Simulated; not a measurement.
# NdS, relaxed from a PbO-type start to space group Pm-3m (read at 0.02 Å)

The computed numbers are results of PBE, scalar-relativistic (collinear spin) in a plane-wave PAW code at 420 eV, 8×8×10 k-mesh, Gaussian smearing of 0.05 eV; PAW files: the program's generated set soft_2.

```
Nd S
1.0
     5.02048    0.00000    0.00000
     0.00000    5.02048    0.00000
     0.00000    0.00000    3.54969
Nd S
2 2
Cartesian
  2.5102 0.0000 1.7748
  0.0000 2.5102 1.7748
  0.0000 0.0000 0.0000
  2.5102 2.5102 0.0000
```

This is a trial structure; measured cells of the compound in the Crystallography Open Database are in space group Fm-3m (rock salt).

Magnetic state: ferromagnetic, site spin moments Nd 3.61 μB.

Path: Γ–X–M–Γ–R–X | R–M, with Γ = (0.000, 0.000, 0.000), X = (0.500, 0.500, 0.000), M = (1.000, 0.000, 0.000), R = (1.000, 0.000, 0.500) in reciprocal vectors of the calculation's cell.

The run's cell is 2 times the crystal's primitive cell, so the bands are folded: in its zone Γ = M, which the primitive cell's zone keeps apart.

**Question.** Is it a metal or an insulator, and if it has a gap, where are the band edges on this path?

**Answer.** A metal: bands cross the Fermi level.

Bands as a text map, energy in eV from the Fermi level (dashes), each leg drawn with the same width, + spin up, o spin down, # both:
```
  2.86 |oo##o#ooo#o##ooo####oooooooooo####ooooooooooo
  2.57 |oo#ooooooooo#oo#o##o#o##+ #oooo##oooooo#o##oo
  2.29 |o##+ ooooo +##o##oo##oo####oooooooooooo#oo#oo
  2.00 |###ooooooooo####oooo###oo#ooooo##oooooooooo##
  1.71 |   o#o   o#o   +o##o+ + ooo   oooo     ooo + 
  1.43 |++    ooo    ++      + o+  ooo   oooooo #   +
  1.14 |   ooo   ooo     oo      +o    o# o      o   
  0.86 |++ +  ooo  + +++#oo#+++#   ####  ooo##+++#+++
  0.57 |++#++#+++#++#++#++++#+#+++++++++++++++#+++#++
  0.29 |### +++++++ ###+o++o+#+   +++++++++++++#+ +##
  0.00 |+++##+++++##+++#++++#+#++--+++++++++++++#+#++
 -0.29 |+##+++++++++##+#++++#++++++++++++++++++++###+
 -0.57 |o#+++++++++++#o++++++o+++++++++++++++++++++oo
 -0.86 |+++ ++   ++ +++ +  + +                 +   ++
 -1.14 | + +       + + +    + +                 + +  
 -1.43 |+++         ++++    ++                   ++++
 -1.71 |                                             
 -2.00 |oo           ooo    oo                     oo
 -2.29 |###o       o####o  o##o                  o###
 -2.57 | o+##     ##+o #+##+# #       o##o     o#+o+ 
 -2.86 | +   #####   + +o  o+ +o  ####+ #+#####+  #  
 -3.14 |  o  #+ +#  o   +oo+   +   # +#  ##       +  
 -3.43 |  + #     # +   o##o   oo##    ##        #   
 -3.71 |  o#       #o   #++#   +##     + #       #   
 -4.00 |##+o       o+###+  +###o##              o o##
 -4.29 | +o+       +o+ + ## + #+###     #       # +  
 -4.57 |  +oo     oo+   #oo#   # +    #oo       +#   
 -4.86 |   ++     ++     ++       o    ##      ##    
        Γ      X      M      Γ      R      XR       M
```

Without a U the open 4f shell is pinned at the Fermi level, an artefact: in the real crystal it splits into occupied and empty levels away from it, and its large orbital moment is missing here. These numbers lack spin–orbit coupling. The run wasn't fully tested for a lower electronic state. Site moments are of spin, integrated over atomic spheres. The run holds 0.6 f electrons more on Nd than the trivalent ion has, so it is between trivalent and divalent here. In such compounds it is trivalent as a rule, so this state is likely an artefact, and the extra f charge swells the ion. The moments were started parallel, and the real magnetic order may be another.

The open shells may stand above their lowest state, and forces and pressures are less sure for it.

Timing: the run behind this (4 atoms in its input, 2 SCF iterations) took 69 s (wall time) on 2 threads of Arm Neoverse V2, with a peak memory of 1.2 GiB. Command: `dft run input.yaml --threads 2 --pin off --max-ram 2662MiB --backend cpu --events-out ev --progress --plain --runs-dir out`. The host was shared, so the time is rough. The program was a development build.
